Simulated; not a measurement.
# What a trial cell of Li2H2Pd relaxes into

All numbers below come from an electronic-structure code, DFT PBE, scalar-relativistic, plane waves, PAW. Cutoff 420 eV, Γ-centred k mesh, Gaussian smearing, no spin polarisation in the final step.

The start puts Li2H2Pd on the sites of a reported CaBe2Ge2 cell (P4/nmm, No. 129), with Pd in place of Ca, H in place of Be, Li in place of Ge, at a guessed volume.

```
Li H Pd
1.0
     3.38359    0.00000    0.00000
     0.00000    3.38359    0.00000
     0.00000    0.00000    8.34957
Li H Pd
4 4 2
Cartesian
  1.6918 0.0000 3.0726
  0.0000 1.6918 5.2769
  0.0000 0.0000 0.0000
  1.6918 1.6918 0.0000
  1.6918 0.0000 0.9018
  0.0000 1.6918 7.4478
  0.0000 0.0000 4.1748
  1.6918 1.6918 4.1748
  1.6918 0.0000 6.2538
  0.0000 1.6918 2.0957
```

Cell and atoms relax at zero pressure; the relaxation can't lower the symmetry of the start. After a coarse first stage the cell is made exact in the group found at 0.06 Å.

Formation energies are uncorrected and refer to the elements' standard structures at the same level (H₂ as a molecule).

Task: Describe the relaxed structure.

Result: It keeps P4/nmm (No. 129), but not the shape of the type it started on. Conventional cell: a = 3.713 Å, c = 6.594 Å. Li on Wyckoff site c (2 atoms of the primitive cell) is coordinated by 5 H at 2.31–2.38 Å, 1 Pd at 2.43 Å, 4 Pd at 2.64 Å and 4 Li at 2.67 Å (next H at 3.01 Å); Li on Wyckoff site a (2 atoms of the primitive cell) has 4 H at 1.91 Å; H on Wyckoff site c (2 atoms of the primitive cell) is coordinated by 1 Pd at 1.79 Å and 4 Li at 1.91 Å; H on Wyckoff site b (2 atoms of the primitive cell) has 4 Pd at 2.13 Å, 4 Li at 2.31 Å and 4 H at 2.63 Å; around Pd lie 1 H at 1.79 Å (next H at 2.13 Å).

```xyz
10
Lattice="3.7125 0.0000 0.0000 0.0000 3.7125 0.0000 0.0000 0.0000 6.5941" Properties=species:S:1:pos:R:3 pbc="T T T"
Li    1.8563    0.0000    1.9208
Li    0.0000    1.8563    4.6733
Li    0.0000    0.0000    0.0000
Li    1.8563    1.8563    0.0000
H     1.8563    0.0000    6.1367
H     0.0000    1.8563    0.4574
H     0.0000    0.0000    3.2970
H     1.8563    1.8563    3.2970
Pd    1.8563    0.0000    4.3514
Pd    0.0000    1.8563    2.2427
```

Task: What are its volume, energy, density and gap?

Result: The volume per atom is 9.09 Å³, the density is 4.47 g/cm³ and the energy over the elements is -0.26 eV/atom. The gap on the 10×10×6 mesh is 0 eV (a metal).

The final run used a 10×10×6 mesh on its 10-atom cell and 0.10 eV smearing. The k mesh leaves about 4 meV/atom of noise in metals. A structure relaxed within its symmetry needn't be a true minimum.

Cost: 4 runs of about 3.5 core-minutes in all, on Arm Neoverse V1 (shared hosts).